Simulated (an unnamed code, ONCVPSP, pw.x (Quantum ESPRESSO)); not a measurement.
Co (Z = 27): does the ONCV potential hold in the solid?

ONCVPSP 4.0.1.1 (patched build) input, shortened (lines: element, Z, core and valence counts, functional; n l f; lmax; l rc ep ncon nbas qcut; lloc lpopt rc5 dvloc0; l nproj debl; icmod fcfact rcfact), PBEsol, scalar-relativistic:

```
  Co 27.00    3    4  -116133      upf
    1    0    2.00
    2    0    2.00
    2    1    6.00
    3    0    2.00
    3    1    6.00
    3    2    7.00
    4    0    2.00
    2
    0    1.35    0.00    4    9    7.30
    1    1.35    0.00    4    8    8.20
    2    1.75    0.00    4    8    7.40
    4    5    1.15    0.00
    0    2    1.40
    1    2    2.70
    2    1    0.80
    0    0.00    0.00
```

Atomic tests: cutoffs needed: 30 Ha and 71 Ha (the cutoffs (Ha) at which the residual kinetic energy of the hardest occupied pseudo-wave falls to 1 and 0.1 mHa per electron); ghost test: no bound ghost flagged; no localised positive-energy state flagged; largest excitation error: +13 meV (all-electron minus pseudo) for 3s2 3p6 3d7 4s0, out of 4 test configurations.

Crystal test: fcc Co in pw.x 7.5, no spin, 16³ k-points, Fermi–Dirac smearing 0.01 Ry, cutoffs 165/660 Ry. The reference is all-electron LAPW (unnamed code) with the same functional, mesh and smearing; V0 and B0 come from Birch–Murnaghan fits to the pressures at five volumes. Errors are pseudo minus all-electron; Δ is the rms difference of the E(V) curves that follow from these fits, minima aligned, over ±6 % about the mean V0. Mesh and smearing are coarse, so the numbers serve the comparison and aren't converged zero-temperature values; the lattice is a test structure that the element need not adopt. Spin polarisation and strong correlation are left out, which matters for this element.

```tsv
V (Å³/atom)	P all-electron (GPa)	P pseudo (GPa)
9.445	15.85	19.64
9.693	7.14	10.59
9.942	-0.40	2.75
10.191	-6.93	-4.05
10.439	-12.57	-9.94
```

All-electron: a0 = 3.412 Å (V0 = 9.93 Å³/atom), B0 = 282.2 GPa.

Pseudopotential: mean pressure error (GPa): +3.18; a0 (Å): 3.424; a0 error (%): +0.37; B0 error (%): -1.2; Δ (meV/atom): 6.8.

Q: At the middle volume, how do free energy and pressure move when the wave cutoff is lowered (ecutrho kept at four times it)?

A:

```csv
cutoff (Ry),shift of F (meV/atom),shift of P (GPa)
74,+75.6,-1.45
99,+46.7,-1.34
132,+27.3,-0.89
```

The run at the middle volume (145 k-points, 6 iterations) took about 1.8 min on one core of a shared host (Neoverse-N1, 64 threads, 124 GiB, load 54).
